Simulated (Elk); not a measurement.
# Eigenvalues along a path: Lu (fcc type), speed of light × 2

```
CELL_PARAMETERS angstrom
0.00000 2.35194 2.35194
2.35194 0.00000 2.35194
2.35194 2.35194 0.00000
ATOMIC_POSITIONS crystal
Lu 0.00000 0.00000 0.00000
```

The cell is a prototype at a set volume, not relaxed; it needn't be the stable phase.

Level of theory: DFT with LDA, scalar-relativistic, in Elk 11.2.3 (with local patches); a Γ-centred 14×14×14 k mesh, Fermi–Dirac smearing of 0.082 eV, R·Kmax = 7.5, lmax = 8, sphere radii Lu 2.60 bohr, no spin polarisation. all-electron APW+lo with Dirac cores.

This run: fcc, speed of light scaled by 2.

The speed of light is scaled for the sake of the experiment; factors under 1 make relativity stronger than in nature.

Spin–orbit coupling is left out of the bands (the Dirac cores keep it), which matters for the heavy atoms. Elk's basis wasn't converged run by run.

Path points, in fractions of the reciprocal vectors: Γ (0.000, 0.000, 0.000), X (0.500, 0.000, 0.500), U (0.625, 0.250, 0.625), K (0.375, 0.375, 0.750), L (0.500, 0.500, 0.500), W (0.500, 0.250, 0.750). The distance column jumps between branches of the path. Levels in eV from the Fermi level; bands 2 to 17, counted from the lowest band of the run. The gap is zero.

```
# k(1/Å) point b2 b3 b4 b5 b6 b7 b8 b9 b10 b11 b12 b13 b14 b15 b16 b17
0.000 Γ -24.39 -24.39 -24.39 -8.09 -8.05 -8.05 -8.05 -7.98 -7.98 -7.98 -5.19 2.01 2.01 2.01 4.63 4.63
0.191 - -24.44 -24.41 -24.41 -8.08 -8.05 -8.05 -8.04 -7.98 -7.98 -7.98 -4.98 1.74 2.14 2.14 4.30 4.71
0.382 - -24.56 -24.45 -24.45 -8.07 -8.04 -8.04 -8.04 -7.99 -7.99 -7.99 -4.38 1.11 2.53 2.53 3.44 4.95
0.572 - -24.74 -24.52 -24.52 -8.06 -8.04 -8.03 -8.03 -8.01 -8.00 -8.00 -3.52 0.36 2.47 3.18 3.18 5.31
0.763 - -24.93 -24.59 -24.59 -8.04 -8.04 -8.02 -8.02 -8.02 -8.01 -8.01 -2.67 -0.32 1.82 4.07 4.07 5.76
0.954 - -25.09 -24.65 -24.65 -8.04 -8.03 -8.02 -8.02 -8.02 -8.01 -8.01 -2.22 -0.86 1.96 5.18 5.18 6.20
1.145 - -25.20 -24.69 -24.69 -8.04 -8.03 -8.03 -8.02 -8.00 -8.00 -8.00 -2.22 -1.19 2.68 6.44 6.44 6.55
1.336 X -25.23 -24.71 -24.71 -8.05 -8.03 -8.03 -8.01 -7.99 -7.99 -7.99 -2.27 -1.30 3.10 6.68 7.27 7.27
1.493 - -25.22 -24.74 -24.70 -8.05 -8.03 -8.03 -8.02 -8.01 -8.00 -7.99 -2.15 -1.20 2.82 6.16 7.15 7.65
1.651 - -25.17 -24.82 -24.68 -8.05 -8.04 -8.02 -8.01 -8.01 -8.00 -7.99 -1.81 -0.93 2.20 5.25 6.81 8.09
1.808 U -25.09 -24.91 -24.64 -8.05 -8.05 -8.02 -8.02 -8.02 -7.99 -7.99 -1.34 -0.61 1.54 4.41 6.30 7.35
2.626 K -25.09 -24.91 -24.64 -8.05 -8.05 -8.02 -8.02 -8.02 -7.99 -7.99 -1.34 -0.61 1.54 4.41 6.30 7.35
2.803 - -25.01 -24.98 -24.59 -8.06 -8.04 -8.03 -8.02 -8.01 -7.99 -7.99 -0.74 -0.46 0.92 3.67 5.58 7.21
2.980 - -25.05 -24.85 -24.54 -8.06 -8.04 -8.03 -8.03 -8.01 -7.99 -7.99 -1.00 0.10 0.52 3.19 4.81 7.69
3.157 - -25.03 -24.73 -24.49 -8.06 -8.04 -8.04 -8.02 -8.01 -8.01 -7.99 -1.82 0.37 0.89 3.02 4.05 7.38
3.334 - -24.92 -24.61 -24.45 -8.05 -8.05 -8.03 -8.02 -8.02 -8.01 -7.99 -2.79 0.49 1.65 3.13 3.36 6.22
3.511 - -24.75 -24.52 -24.42 -8.06 -8.05 -8.03 -8.02 -8.01 -8.00 -7.98 -3.72 0.84 2.18 2.79 3.49 5.19
3.689 - -24.57 -24.45 -24.40 -8.07 -8.05 -8.04 -8.03 -7.99 -7.99 -7.98 -4.49 1.34 2.29 2.36 3.98 4.69
3.866 - -24.44 -24.40 -24.39 -8.08 -8.05 -8.05 -8.04 -7.98 -7.98 -7.98 -5.01 1.80 2.10 2.11 4.44 4.62
4.043 Γ -24.39 -24.39 -24.39 -8.09 -8.05 -8.05 -8.05 -7.98 -7.98 -7.98 -5.19 2.01 2.01 2.01 4.63 4.63
4.236 - -24.45 -24.40 -24.40 -8.08 -8.05 -8.04 -8.04 -7.98 -7.98 -7.98 -4.98 1.78 2.11 2.11 4.52 4.52
4.428 - -24.63 -24.42 -24.42 -8.07 -8.05 -8.03 -8.03 -7.99 -7.99 -7.97 -4.38 1.28 2.33 2.33 4.36 4.36
4.621 - -24.86 -24.45 -24.45 -8.07 -8.04 -8.03 -8.03 -8.01 -8.01 -7.97 -3.56 0.83 2.33 2.33 4.62 4.62
4.814 - -25.08 -24.48 -24.48 -8.07 -8.04 -8.04 -8.03 -8.01 -8.01 -7.97 -2.82 0.73 2.09 2.09 5.37 5.37
5.007 - -25.24 -24.50 -24.50 -8.08 -8.05 -8.05 -8.01 -8.00 -8.00 -7.97 -2.42 1.05 1.86 1.86 6.23 6.23
5.200 L -25.29 -24.51 -24.51 -8.08 -8.05 -8.05 -8.01 -7.99 -7.99 -7.97 -2.33 1.29 1.78 1.78 6.64 6.64
5.357 - -25.28 -24.54 -24.52 -8.07 -8.06 -8.05 -8.01 -8.00 -7.99 -7.98 -2.18 1.01 1.74 1.91 6.58 6.80
5.514 - -25.24 -24.63 -24.54 -8.07 -8.06 -8.05 -8.01 -8.00 -7.99 -7.99 -1.76 0.45 1.48 2.30 6.39 7.27
5.672 - -25.17 -24.75 -24.58 -8.06 -8.05 -8.05 -8.00 -8.00 -8.00 -7.99 -1.16 -0.12 1.10 2.89 6.11 7.95
5.829 - -25.09 -24.86 -24.64 -8.06 -8.04 -8.04 -8.02 -8.01 -8.00 -7.99 -0.60 -0.48 0.72 3.36 6.09 8.65
5.987 - -25.02 -24.95 -24.69 -8.05 -8.04 -8.03 -8.02 -8.00 -8.00 -7.99 -0.90 0.11 0.46 3.36 6.72 9.01
6.144 W -24.98 -24.98 -24.72 -8.04 -8.04 -8.04 -8.01 -8.01 -8.01 -8.00 -1.01 0.37 0.37 3.23 7.27 9.46
6.311 - -25.08 -24.88 -24.72 -8.05 -8.04 -8.04 -8.01 -8.01 -8.00 -8.00 -1.26 -0.33 1.19 3.71 7.26 8.96
6.478 - -25.16 -24.79 -24.72 -8.05 -8.04 -8.03 -8.01 -8.01 -8.00 -8.00 -1.75 -0.86 2.04 4.83 7.26 8.25
6.645 - -25.22 -24.73 -24.71 -8.05 -8.03 -8.03 -8.01 -8.00 -8.00 -8.00 -2.13 -1.19 2.78 6.06 7.26 7.57
6.812 X -25.23 -24.71 -24.71 -8.05 -8.03 -8.03 -8.01 -7.99 -7.99 -7.99 -2.27 -1.30 3.10 6.68 7.27 7.27
```

Time and hardware: the Elk run behind this took 21 s (wall time) on one thread of Arm Neoverse V2. Launch command: `OMP_NUM_THREADS=1 elk`. The host was shared with other jobs, which can slow a run.
